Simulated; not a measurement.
All-electron DFT: HBr

This is model HBr in stacked honeycomb layers (h-BN type, AA), strained and with atoms displaced.

Method: development build, DFT, PBE, all-electron full-potential LAPW, scalar-relativistic, point nucleus. 3×3×2 (shift 0.0, 0.0, 0.5 mesh steps) k-points (coarse, not zone-converged), Fermi–Dirac occupations at kT = 0.15 eV. For a metal, stress, forces and moments on so few k-points can be far from the converged ones. No spin polarisation. Labels count atoms in the order given.

Extended XYZ with forces in eV/Å (energy in eV, pressure in GPa):

```xyz
2
Lattice="3.3510 -0.0056 -0.0719 -1.6804 2.9269 0.0112 -0.0978 -0.0389 4.7421" Properties=species:S:1:pos:R:3:forces:R:3 pbc="T T T" free_energy=-70941.1731 pressure=4.21
Br    0.0247    0.2731    1.4511    0.0801    1.8962   -0.0342
H     0.0658    1.9084    1.3959   -0.0801   -1.8962    0.0342
```

Stress (GPa; xx, yy, zz, yz, xz, xy; compression positive): 13.61, -0.66, -0.31, 0.28, -0.27, -0.54.
